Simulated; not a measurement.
# TiRh (Pm-3m)

The calculation used DFT PBE, scalar-relativistic, plane waves, PAW.

Cutoff 420 eV; k points 18×18×18 on the computed 2-atom cell (Γ-centred); Gaussian smearing, width 0.10 eV; no spin polarisation.

The structure is relaxed at this level of theory with its symmetry kept, and needn't be the ground state of this composition.

```
Ti Rh
1.0
     3.10962    0.00000    0.00000
     0.00000    3.10962    0.00000
     0.00000    0.00000    3.10962
Ti Rh
1 1
Direct
  0.50000 0.50000 0.50000
  0.00000 0.00000 0.00000
```

| Property | Result |
| --- | --- |
| Space group | Pm-3m (No. 221) |
| Volume per atom | 15.03 Å³ |
| Formation energy from the elements' standard states (uncorrected) | -0.721 eV/atom |
| Kohn–Sham band gap | none (metal) |
| Density of states at the Fermi level | 3.0 states/eV per cell |
| Orbital (Löwdin) character within 0.5 eV of the Fermi level | Ti 3d 63 %, Rh 4d 29 % |
| Bader charge by site (e) | Ti (1 in the cell) 1.34, Rh (1 in the cell) -1.34 |

Spin polarisation was left out, and a magnetic state may lie lower.

Another cell of TiRh relaxed alike, in P4/mmm, lies 19 meV/atom lower, so this cell isn't the stable form at this level.

The cell was found from a structure generator's guess, not taken from experiment. Löwdin shares on free-atom orbitals overweight diffuse shells.

Wall-clock times with 2 atoms in the input, where recorded: PBE single point, 49 s; PBE cell relaxation (2 runs), 32 s to 2.7 min each. They ran on one thread of Intel Xeon at 2.5 GHz (Skylake/Cascade Lake). The times give a sense of scale, and aren't a controlled comparison. The hosts were shared with other jobs. The program was a development build.
